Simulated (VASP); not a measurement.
# BN: phonons on a machine-learned force field

BN, F-43m (no. 216), 2 atoms in the cell. PBEsol, phonons by finite differences on a machine-learned force field; PAW potentials N, B (PBE set).

Atoms in the training cell: 64; Temperature the field is meant for (K): 300.

## Input

INCAR.step1:
```
ML_LMLFF = True
ML_MODE = run
LWAVE = False
LCHARG = False
IBRION = 2
ISIF = 3
NSW = 300
EDIFFG = -1E-4
```

INCAR.step2:
```
ML_LMLFF = True
ML_MODE = run
LWAVE = False
LCHARG = False
IBRION = 6
NFREE = 4
POTIM = 0.015
NSW = 1
ISIF = 2
LPHON_DISPERSION = True
PHON_NWRITE = -3
```

KPOINTS:
```
k-points
0
Gamma
  1 1 1
```

QPOINTS:
```
path GXWKGLUWLK,UX
10
line-mode
reciprocal
 0.0000000000  0.0000000000  0.0000000000  G
 0.5000000000  0.0000000000  0.5000000000  X

 0.5000000000  0.0000000000  0.5000000000  X
 0.5000000000  0.2500000000  0.7500000000  W

 0.5000000000  0.2500000000  0.7500000000  W
 0.3750000000  0.3750000000  0.7500000000  K

 0.3750000000  0.3750000000  0.7500000000  K
 0.0000000000  0.0000000000  0.0000000000  G

 0.0000000000  0.0000000000  0.0000000000  G
 0.5000000000  0.5000000000  0.5000000000  L

 0.5000000000  0.5000000000  0.5000000000  L
 0.6250000000  0.2500000000  0.6250000000  U

 0.6250000000  0.2500000000  0.6250000000  U
 0.5000000000  0.2500000000  0.7500000000  W

 0.5000000000  0.2500000000  0.7500000000  W
 0.5000000000  0.5000000000  0.5000000000  L

 0.5000000000  0.5000000000  0.5000000000  L
 0.3750000000  0.3750000000  0.7500000000  K

 0.6250000000  0.2500000000  0.6250000000  U
 0.5000000000  0.0000000000  0.5000000000  X
```

POSCAR.step1:
```
BN
1.0
    0.0000000000      1.8130010000      1.8130010000
    1.8130010000      0.0000000000      1.8130010000
    1.8130010000      1.8130010000      0.0000000000
N B
1 1
Direct
    0.2500000000      0.2500000000      0.2500000000
    0.0000000000      0.0000000000      0.0000000000
```

POSCAR.step2:
```
BN
1.0
    0.0000000000     10.8780060000     10.8780060000
   10.8780060000      0.0000000000     10.8780060000
   10.8780060000     10.8780060000      0.0000000000
N B
216 216
Direct
    0.0416666667      0.0416666667      0.0416666667
    0.0416666667      0.0416666667      0.2083333333
    0.0416666667      0.0416666667      0.3750000000
    0.0416666667      0.0416666667      0.5416666667
    0.0416666667      0.0416666667      0.7083333333
    0.0416666667      0.0416666667      0.8750000000
    0.0416666667      0.2083333333      0.0416666667
    0.0416666667      0.2083333333      0.2083333333
    0.0416666667      0.2083333333      0.3750000000
    0.0416666667      0.2083333333      0.5416666667
    0.0416666667      0.2083333333      0.7083333333
    0.0416666667      0.2083333333      0.8750000000
    0.0416666667      0.3750000000      0.0416666667
    0.0416666667      0.3750000000      0.2083333333
    0.0416666667      0.3750000000      0.3750000000
    0.0416666667      0.3750000000      0.5416666667
    0.0416666667      0.3750000000      0.7083333333
    0.0416666667      0.3750000000      0.8750000000
    0.0416666667      0.5416666667      0.0416666667
    0.0416666667      0.5416666667      0.2083333333
    0.0416666667      0.5416666667      0.3750000000
    0.0416666667      0.5416666667      0.5416666667
    0.0416666667      0.5416666667      0.7083333333
    0.0416666667      0.5416666667      0.8750000000
    0.0416666667      0.7083333333      0.0416666667
    0.0416666667      0.7083333333      0.2083333333
    0.0416666667      0.7083333333      0.3750000000
    0.0416666667      0.7083333333      0.5416666667
    0.0416666667      0.7083333333      0.7083333333
    0.0416666667      0.7083333333      0.8750000000
    0.0416666667      0.8750000000      0.0416666667
    0.0416666667      0.8750000000      0.2083333333
    0.0416666667      0.8750000000      0.3750000000
    0.0416666667      0.8750000000      0.5416666667
    0.0416666667      0.8750000000      0.7083333333
    0.0416666667      0.8750000000      0.8750000000
    0.2083333333      0.0416666667      0.0416666667
    0.2083333333      0.0416666667      0.2083333333
    0.2083333333      0.0416666667      0.3750000000
    0.2083333333      0.0416666667      0.5416666667
    0.2083333333      0.0416666667      0.7083333333
    0.2083333333      0.0416666667      0.8750000000
    0.2083333333      0.2083333333      0.0416666667
    0.2083333333      0.2083333333      0.2083333333
    0.2083333333      0.2083333333      0.3750000000
    0.2083333333      0.2083333333      0.5416666667
    0.2083333333      0.2083333333      0.7083333333
    0.2083333333      0.2083333333      0.8750000000
    0.2083333333      0.3750000000      0.0416666667
    0.2083333333      0.3750000000      0.2083333333
    0.2083333333      0.3750000000      0.3750000000
    0.2083333333      0.3750000000      0.5416666667
    0.2083333333      0.3750000000      0.7083333333
    0.2083333333      0.3750000000      0.8750000000
    0.2083333333      0.5416666667      0.0416666667
    0.2083333333      0.5416666667      0.2083333333
    0.2083333333      0.5416666667      0.3750000000
    0.2083333333      0.5416666667      0.5416666667
    0.2083333333      0.5416666667      0.7083333333
    0.2083333333      0.5416666667      0.8750000000
    0.2083333333      0.7083333333      0.0416666667
    0.2083333333      0.7083333333      0.2083333333
    0.2083333333      0.7083333333      0.3750000000
    0.2083333333      0.7083333333      0.5416666667
    0.2083333333      0.7083333333      0.7083333333
    0.2083333333      0.7083333333      0.8750000000
    0.2083333333      0.8750000000      0.0416666667
    0.2083333333      0.8750000000      0.2083333333
    0.2083333333      0.8750000000      0.3750000000
[... 311 lines left out ...]
    0.6666666667      0.5000000000      0.3333333333
    0.6666666667      0.5000000000      0.5000000000
    0.6666666667      0.5000000000      0.6666666667
    0.6666666667      0.5000000000      0.8333333333
    0.6666666667      0.6666666667      0.0000000000
    0.6666666667      0.6666666667      0.1666666667
    0.6666666667      0.6666666667      0.3333333333
    0.6666666667      0.6666666667      0.5000000000
    0.6666666667      0.6666666667      0.6666666667
    0.6666666667      0.6666666667      0.8333333333
    0.6666666667      0.8333333333      0.0000000000
    0.6666666667      0.8333333333      0.1666666667
    0.6666666667      0.8333333333      0.3333333333
    0.6666666667      0.8333333333      0.5000000000
    0.6666666667      0.8333333333      0.6666666667
    0.6666666667      0.8333333333      0.8333333333
    0.8333333333      0.0000000000      0.0000000000
    0.8333333333      0.0000000000      0.1666666667
    0.8333333333      0.0000000000      0.3333333333
    0.8333333333      0.0000000000      0.5000000000
    0.8333333333      0.0000000000      0.6666666667
    0.8333333333      0.0000000000      0.8333333333
    0.8333333333      0.1666666667      0.0000000000
    0.8333333333      0.1666666667      0.1666666667
    0.8333333333      0.1666666667      0.3333333333
    0.8333333333      0.1666666667      0.5000000000
    0.8333333333      0.1666666667      0.6666666667
    0.8333333333      0.1666666667      0.8333333333
    0.8333333333      0.3333333333      0.0000000000
    0.8333333333      0.3333333333      0.1666666667
    0.8333333333      0.3333333333      0.3333333333
    0.8333333333      0.3333333333      0.5000000000
    0.8333333333      0.3333333333      0.6666666667
    0.8333333333      0.3333333333      0.8333333333
    0.8333333333      0.5000000000      0.0000000000
    0.8333333333      0.5000000000      0.1666666667
    0.8333333333      0.5000000000      0.3333333333
    0.8333333333      0.5000000000      0.5000000000
    0.8333333333      0.5000000000      0.6666666667
    0.8333333333      0.5000000000      0.8333333333
    0.8333333333      0.6666666667      0.0000000000
    0.8333333333      0.6666666667      0.1666666667
    0.8333333333      0.6666666667      0.3333333333
    0.8333333333      0.6666666667      0.5000000000
    0.8333333333      0.6666666667      0.6666666667
    0.8333333333      0.6666666667      0.8333333333
    0.8333333333      0.8333333333      0.0000000000
    0.8333333333      0.8333333333      0.1666666667
    0.8333333333      0.8333333333      0.3333333333
    0.8333333333      0.8333333333      0.5000000000
    0.8333333333      0.8333333333      0.6666666667
    0.8333333333      0.8333333333      0.8333333333
```

Commands (each step's output is kept before the next begins):
```
cat potpaw_PBE.64/N/POTCAR potpaw_PBE.64/B/POTCAR > POTCAR
cp ../ML_FF.fit ML_FF
cp INCAR.step1 INCAR
cp POSCAR.step1 POSCAR
mpirun -np 1 vasp_gam > vasp.out
cp INCAR.step2 INCAR
cp POSCAR.step2 POSCAR
mpirun -np 8 vasp_gam > vasp.out
```

## Result

- Highest frequency (cm⁻¹): 1240
- Lowest frequency, negative if imaginary (cm⁻¹): 0.0
- Atoms in the supercell: 432

Frequencies at the named points (cm⁻¹):

| Point | Frequencies |
|---|---|
| G | 0, 0, 0, 1021, 1021, 1021 |
| X | 688, 688, 884, 884, 990, 1133 |
| W | 765, 797, 862, 946, 963, 982 |
| K | 657, 824, 866, 893, 972, 1054 |
| L | 477, 477, 952, 965, 965, 1110 |
| U | 657, 824, 866, 893, 972, 1054 |

Limits: The field has no long-range dipole term, so there is no LO-TO splitting; the phonons are those of the given lattice: the second step repeats it, not the cell that the first step relaxed.

VASP 6.6.1 took 70 s on 8 cores (Intel Xeon 6975P-C (Granite Rapids)), a shared host.
